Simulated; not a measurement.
**NaNbO₃, a known structure type with other elements, at an estimated volume**

```
Nb Na O
1.0
     5.49866    0.00000    0.00000
     0.00000    5.49866    0.00000
     0.00000    0.00000    3.89690
Nb Na O
2 2 6
Direct
  0.00000 0.00000 0.00000
  0.50000 0.50000 0.00000
  0.00000 0.50000 0.50000
  0.50000 0.00000 0.50000
  0.00000 0.00000 0.50000
  0.50000 0.50000 0.50000
  0.27410 0.77410 0.00000
  0.22590 0.27410 0.00000
  0.72590 0.22590 0.00000
  0.77410 0.72590 0.00000
```

Method: r2SCAN, no spin polarisation; PAW, plane waves to 500 eV, 5×5×7 Γ-centred mesh, fermi-dirac occupations (width 0.0221 eV), atoms fixed.

(1) What is the character of the valence top and the conduction bottom?

(2) What do density and ELF say about some of the short contacts?

(3) How is the charge shared?

(4) Metal or insulator? Give the gap.

Origin: a known structure type with other elements, at an estimated volume, so it need not be a known compound.

## Answers

(1) Within 0.7 eV of the edges, the states project mainly on O p (99 %) below the gap and on Nb d (92 %) above it.

(2) Nb–O at 1.95 Å: least valence density 0.93 e/Å³ and ELF 0.25 there. Na–O at 2.62 Å: least valence density 0.07 e/Å³ and ELF 0.02 there, a closed-shell (ionic or weak) contact. Both are smooth PAW fields, read partly inside the augmentation spheres.

(3) Bader charges in e: Na +0.90, Nb +2.93, O -1.28. In the mean Nb gives up most and O takes most.

(4) The gap is 2.19 eV, indirect (the least direct gap found is 2.33 eV). A semilocal functional usually gives too small a gap.

Run time: the run behind this (10 atoms in its input) took 99 s of wall time on one thread (processor not recorded). The program was a development build.
